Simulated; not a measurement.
Level of theory: DFT PBE, scalar-relativistic, plane waves, PAW. All cells share a 420 eV cutoff and Γ-centred k meshes spaced about 0.3 Å⁻¹ or finer (0.25 for metals, 2π included). No spin polarisation.

Relaxed structures of LiZnF3, with energies over the first row. Coordination counts F atoms around Li and Zn (those within 1.25 times the shortest such distance or 1.15 times the sum of covalent radii; a plus sign parts nearer from farther groups).

| # | form | sites | V (Å³/atom) | coordination | ΔE (meV/atom) |
| --- | --- | --- | --- | --- | --- |
| 1 | I4mm | Li 2a; Zn 2a; F 4b, 2a | 15.1 | Li 1+4, Zn 1+4 | 0 |
| 2 | P6_322 | Li 2d; Zn 2b; F 6g | 11.7 | Li 6, Zn 6 | 70 |
| 3 | P4/mmm | Li 1a; Zn 1c; F 2f, 1d | 13.6 | Li 4, Zn 6 | 88 |

A further structure, relaxed alike:

```xyz
10
Lattice="2.6207 1.5131 4.7248 -2.6207 1.5131 4.7248 0.0000 -3.0261 4.7248" Properties=species:S:1:pos:R:3 pbc="T T T"
Li    0.0000    0.0000    3.5436
Li    0.0000    0.0000   10.6308
Zn    0.0000    0.0000    0.0000
Zn    0.0000    0.0000    7.0872
F     0.9275   -1.4197    8.2684
F    -1.6932   -0.0933    8.2684
F    -0.7658   -1.5131    5.9060
F     0.7658    1.5131    8.2684
F    -0.9275    1.4197    5.9060
F     1.6932    0.0933    5.9060
```

Question: Place it among the others.

Answer: It is the lowest, 27 meV/atom below row 1, with space group R-3c (No. 167) and 11.2 Å³/atom. Counting F atoms around Li and Zn, this cell has Li 3, Zn 6 and row 1 has Li 1+4, Zn 1+4. Around Li lie 3 F at 1.85 Å; Zn is surrounded by 6 F at 2.07 Å; F has 1 Li at 1.85 Å and 2 Zn at 2.07 Å.

The further cell has imaginary phonons (to 132i cm⁻¹), so it is a saddle point at this level. A kick in its own cell came back all the same. With atoms moved at random, row 2 went lower on a coarse mesh, which no converged run confirmed. With atoms moved at random, row 1 came back. Row 3 had no clear such test and can be a saddle point. Some types were kept out of the candidates beforehand, so the set may lack a known form.

Wall time of the runs, where recorded: PBE cell relaxation (4 runs, 5 to 10 atoms), 21 to 47 s each on one thread; PBE phonon run, 14 min on 3 threads. They ran on Arm Neoverse V2. Launch command of the longest: `dft run input.yaml --threads 3 --pin off --max-ram 7680MiB --backend cpu --events-out ev --progress --plain --runs-dir out`. The times give a sense of scale, and aren't a controlled comparison. The hosts were shared, so the times are rough. The program was a development build.
